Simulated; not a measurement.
Computed with DFT PBE, scalar-relativistic, plane waves, PAW. Settings: cutoff 420 eV, Γ-centred meshes spaced at most about 0.3 Å⁻¹, and about 0.25 Å⁻¹ or finer for metals (2π included), Gaussian smearing. No spin polarisation.

These are static total energies at zero pressure.

Compare these two cells of Ta₄Al, each relaxed at this level.

A. Space group I4/m (No. 87), tetragonal, a = 7.196 Å, c = 3.483 Å. Ta is surrounded by 6 Ta at 2.84–2.91 Å, 2 Al at 2.87 Å, 3 Ta at 3.17–3.22 Å, 1 Al at 3.24 Å and 2 Ta at 3.48 Å; around Al lie 8 Ta at 2.87 Å, 4 Ta at 3.24 Å and 2 Al at 3.48 Å.

B. Space group Fmmm (No. 69), orthorhombic, a = 3.409 Å, b = 4.584 Å, c = 22.779 Å. Ta on its first site has 8 Ta at 2.86–2.89 Å and 6 Ta at 3.25–3.41 Å; Ta on its second site has 2 Al at 2.80 Å, 6 Ta at 2.86–2.87 Å, 2 Al at 3.19 Å and 4 Ta at 3.25–3.41 Å; Al has 4 Ta at 2.80 Å, 4 Al at 2.86 Å, 4 Ta at 3.19 Å and 2 Al at 3.41 Å.

Task: Which arrangement of the elements on these sites is preferred, and by what margin?

Result: B is lower, by 28 meV/atom. The two share one framework of sites and differ in which element sits where. A has Ta and Al ordered on bcc sites, space group I4/m (No. 87), 18.0 Å³/atom and no gap on its mesh; B has Ta and Al ordered on bcc sites, space group Fmmm (No. 69), 17.8 Å³/atom and no gap. Counting all near atoms (those within 1.25 times the shortest distance at each site; a plus sign parts nearer from farther groups), A has Ta 14, Al 8+6 and B has Ta 8+6, Al 8+6. Both come from invented guesses. The lowest form computed isn't among them: it has Ta and Al ordered on bcc sites, space group I4/mmm (No. 139), 17.7 Å³/atom and lies 35 meV/atom below the best shown.

The k mesh leaves some 4 meV/atom of noise in the energy of each metallic cell. Spin–orbit coupling, which can matter for Ta, is left out. Cells relaxed within their symmetry can be saddle points.
